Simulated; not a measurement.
An input:

```yaml
crystal:
  lattice:
    - [2.1706020527, 1.2531976795, 3.8710910875]
    - [-2.1706020527, 1.2531976795, 3.8710910875]
    - [0.0, -2.5063953589, 3.8710910875]
  atoms:
    - { symbol: Sb, position: [0.2313018333, 0.2313018333, 0.2313018333] }
    - { symbol: Sb, position: [0.7686981667, 0.7686981667, 0.7686981667] }
hamiltonian:
  xc: r2scan
  pseudopotentials:
    kind: paw
    paw:
      Sb: "pseudopotentials/Sb.paw"
basis:
  ecutwfc: 500
  fft_grid_basis: typed
kpoints:
  mp_grid: { grid: [9, 9, 9], shift: [0, 0, 0] }
magnetization:
  spin_polarized: false
scf:
  occupations: { method: fermi_dirac, width: 1.0 }
  lower_state_search: "off"
output:
  stress: true
```

Terminal output

```
band count auto-derived: 29 (N_el = 30.0; filled up to band 15; 19 by the electrons, moments and atoms)
Engine: dft, aarch64-unknown-linux-gnu
Pseudopotentials: kind: paw
Pseudopotential: Sb, paw, valence charge 15, recommended cutoff 500 eV (meta_gga) 
Functional definition: r2SCAN
  parameter k0 = 0.174
  parameter k1 = 0.065
  parameter a1 = 4.9479
  exchange = r2scan_x(k0 = k0, k1 = k1, a1 = a1)
  correlation = r2scan_c
Crystal: 2 atoms, lattice volume = 63.181 Å³
Basis set: ecut = 500 eV, 1593 PW (Γ), exchange–correlation on 144×144×144 points (64 copies of the dense FFT grid, shifted against one another)
Bands: 29, of which v1, the nominal top of the filled ones, is band 15 counted from 1 (14 counted from 0)
Symmetry: 12 space group operations
Space group: R-3m (ITA 166), of the structure as read, at distance tolerance 4.0e-5 Å
k-points: 85 of 729
Non-local potential: Sb, projectors of the file, l = 0: 2, l = 1: 2, l = 2: 2, l = 3: 2
PAW form: soft (Blöchl's): semilocal exchange-correlation on the pseudo side does not see the compensation charge
PAW frozen core: Sb, regenerated for the run's functional (the file was generated under x = pbe(κ = 0.804, μ = 0.2195149727645171), c = pbe(β = 0.06672455060314922))
PAW one-centre angular grid: Sb, 590 points (default); XC on 160 Gauss nodes
Initial density: superposition of atomic densities (neutral atoms: chi_scale 0, normalization atom), corrected by the library's trained network
Initial wavefunctions: pseudopotential atomic-orbital guess
Functional: x = r2scan, c = r2scan; τ floored in thin density (d = 2e-4 eV/Å³)
SCF iter   1: F=-12999.730223 eV  HF=-12999.720103 eV  |F-HF|=1.01e-2  |Δ(HF+E_count)|=         —  Δρ=4.91e-3  dr2=8.08e-3  dr2_τ=1.14e-3  ethr=1.77e-3  ⟨swp⟩=8.4  Hψ=13769  notcnv=0
SCF iter   2: F=-12999.731028 eV  HF=-12999.730685 eV  |F-HF|=3.42e-4  |Δ(HF+E_count)|=   1.06e-2  Δρ=2.58e-3  dr2=2.57e-3  dr2_τ=3.56e-5  ethr=2.69e-5  ⟨swp⟩=2.4  Hψ=4876  notcnv=0
SCF iter   3: F=-12999.731251 eV  HF=-12999.731281 eV  |F-HF|=3.06e-5  |Δ(HF+E_count)|=   5.96e-4  Δρ=6.98e-4  dr2=3.38e-4  dr2_τ=6.54e-6  ethr=8.57e-6  ⟨swp⟩=1.4  Hψ=3050  notcnv=0
SCF iter   4: F=-12999.731305 eV  HF=-12999.731303 eV  |F-HF|=1.95e-6  |Δ(HF+E_count)|=   2.17e-5  Δρ=2.02e-4  dr2=3.57e-5  dr2_τ=4.51e-7  ethr=1.13e-6  ⟨swp⟩=2.5  Hψ=3756  notcnv=0
SCF iter   5: F=-12999.731313 eV  HF=-12999.731313 eV  |F-HF|=8.59e-7  |Δ(HF+E_count)|=   9.69e-6  Δρ=5.76e-5  dr2=1.75e-6  dr2_τ=8.20e-8  ethr=1.19e-7  ⟨swp⟩=2.0  Hψ=3085  notcnv=0
SCF iter   6: F=-12999.731314 eV  HF=-12999.731314 eV  |F-HF|=7.50e-8  |Δ(HF+E_count)|=   1.16e-6  Δρ=2.09e-5  dr2=3.02e-7  dr2_τ=5.80e-9  ethr=5.84e-9  ⟨swp⟩=2.8  Hψ=4574  notcnv=0
SCF iter   7: F=-12999.731314 eV  HF=-12999.731314 eV  |F-HF|=7.09e-9  |Δ(HF+E_count)|=   1.14e-7  Δρ=6.37e-6  dr2=4.34e-8  dr2_τ=1.75e-9  ethr=3.33e-10  ⟨swp⟩=4.0  Hψ=6350  notcnv=0
SCF 1 converged in 7 iterations: F = -12999.731314 eV  dr2 = 4.34e-8
SCF converged after 7 iterations
Free energy (F): -12999.731314 eV
Harris-Foulkes:  -12999.731314 eV  (|F-HF|=7.09e-9)
Internal energy: -12996.228668 eV  (E = F + TS)
E sigma→0 (E₀):  -12997.979991 eV
Entropy (-TS):   -3.502646 eV (-1751.323 meV/atom)
Fermi energy:    9.184493 eV
--- Per-component energies (eV) ---
  E_band       = -376.342648
  E_kinetic    = 413.029492
  E_local      = -3274.952126  (includes V_loc(G=0)·N_el)
  E_nonlocal   = 725.833850
  E_hartree    = 1481.480368
  E_xc         = -253.799882
  E_vxc        = -204.473258  (∫ρ·V_xc dr)
  E_paw        = -9203.423855  (= ΣΔE_a)
  E_vpaw       = -1012.682519  (= ΣTr[D̂ρ^β])
  E_aug_tail   = -0.000001  (compensation charges beyond the density's cutoff)
  E_vtau       = 13.937862  (kinetic-family band-sum trace: ∫τ·v_τ [+ j·A + Jᵃ·Aᵃ] dr)
  E_ewald      = -2885.408587
  E_core_change = 1.012074  (= ΣΔE_core)
  E_smearing   = -3.502646  (= −TS)
  E_closure    = -0.000000  (closes the sum)
  Σ components = -12999.731314   (vs F -12999.731314, Δ=0.00e0)
--- Stress (GPa, compression-positive) ---
        4.201288       0.000000       0.000000
        0.000000       4.201288      -0.000000
        0.000000      -0.000000       3.106571
  P = ⅓ Tr σ = 3.8364 GPa (38.364 kbar)
```

Command:

```sh
dft run input.yaml --threads 2 --pin off --max-ram 5120MiB --backend cpu --events-out ev --progress --plain --runs-dir out
```

On 2 threads of Arm Neoverse N1 (shared host) this took about 19 s of wall time and 37 s of CPU time, with 0.61 GiB at the peak.
